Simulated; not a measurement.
## MgSnO3: reading a single point

```xyz
10
Lattice="2.5716 4.4542 0.0000 -2.5716 4.4542 0.0000 -2.5716 1.4847 4.7719" Properties=species:S:1:pos:R:3 pbc="T T T"
Mg    0.0000    2.9694    0.3674
Mg   -2.5716    7.4236    4.4044
Sn   -2.5716    4.4541    2.1993
Sn    0.0000    5.9389    2.5726
O    -1.0114    4.5757    3.4873
O    -3.4570    5.7445    3.4873
O    -0.6748    7.4963    3.4873
O    -1.5602    5.8173    1.2846
O     0.8854    4.6485    1.2846
O    -1.8968    2.8967    1.2846
```

The numbers come from plane-wave PAW DFT: PBE, no spin polarisation, 420 eV, 6×6×6 Γ-centred k points, fermi-dirac occupations (width 0.1 eV). Nothing was relaxed.

Task: What is the band gap?

Result: The gap is 3.77 eV, indirect (the least direct gap found is 3.96 eV).

Task: What do density and ELF say about some of the short contacts?

Result: Sn–O at 1.93 Å: least valence density 0.88 e/Å³ and ELF 0.25 there. Mg–O at 2.11 Å: least valence density 0.26 e/Å³ and ELF 0.06 there, a closed-shell (ionic or weak) contact. These are pseudo-fields; inside the PAW spheres they differ from the all-electron ones.

Task: What is the formation energy?

Result: -1.87 eV an atom against the elements' usual phases (free molecules for gases, crystals otherwise, with no correction for O₂ or N₂), so it is bound against them; other compounds may still compete. Relaxing would lower it.

Task: Where is the largest force?

Result: The largest is on O9 (and as large on other atoms): 3.66 eV/Å, components (-2.12, -1.04, -2.80). It makes 147° with the line to a nearest neighbour, Sn3 at 1.93 Å, pointing away from it.

Origin: a known structure type with other elements, at an estimated volume, so it need not be a known compound. 

Timing: the run behind this (10 atoms in its input) needed 1.8 min (wall time) on one thread (processor not recorded). The program was a development build.
